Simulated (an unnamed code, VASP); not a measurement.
## BeTe: VASP beside the unnamed code

```
Be Te
1.0
     4.00867    0.00000    0.00000
    -2.00434    3.47161    0.00000
     0.00000    0.00000   28.00000
Be Te
1 1
Direct
  0.33333 0.66667 0.50001
  0.66667 0.33333 0.49999
```

The cell was built by a generator and needn't be a form met in nature.

Alike in both runs: functional PBE; dispersion D3(BJ); k mesh 9 × 9 × 1; occupations gaussian, width 0.02 eV; no spin polarisation.

The unnamed code relaxed the structure, and its values are those at the end. VASP's run is a single point on that final structure, the one shown.

|  | VASP | unnamed code |
| --- | --- | --- |
| version | VASP 6.6.1 | unnamed code |
| potentials or method | VASP PAW PBE potentials, release 64 (Be, Te) | scalar-relativistic, plane waves, PAW |
| plane-wave cutoff (eV) | 520 | 420 |
| valence electrons in the cell | 8 | 18 |

```csv
,VASP,unnamed code,unnamed code less VASP
gap on the k mesh at the Fermi level (eV),3.05,3.05,+0.002
least direct gap on the mesh (eV),3.05,3.05,+0.002
```

The two sets of potentials don't hold the same shells in valence.

Caveats: spin-orbit coupling is left out, which moves the levels of the heavy elements. Expect the measured gap to be larger: semilocal functionals such as PBE lack the derivative discontinuity.

Run times:

- unnamed code: 26 s of wall time on 1 thread of an Intel Xeon 6975P-C (Granite Rapids), started by `dft run input.yaml --threads 1 --pin off --max-ram 3072MiB --backend cpu --events-out ev --progress --plain --runs-dir out`.

Each run was timed once on a shared host, so it is rough. The unnamed code's time covers its whole relaxation, of 6 steps. The unnamed code was a development build. These times show the scale of the cost.
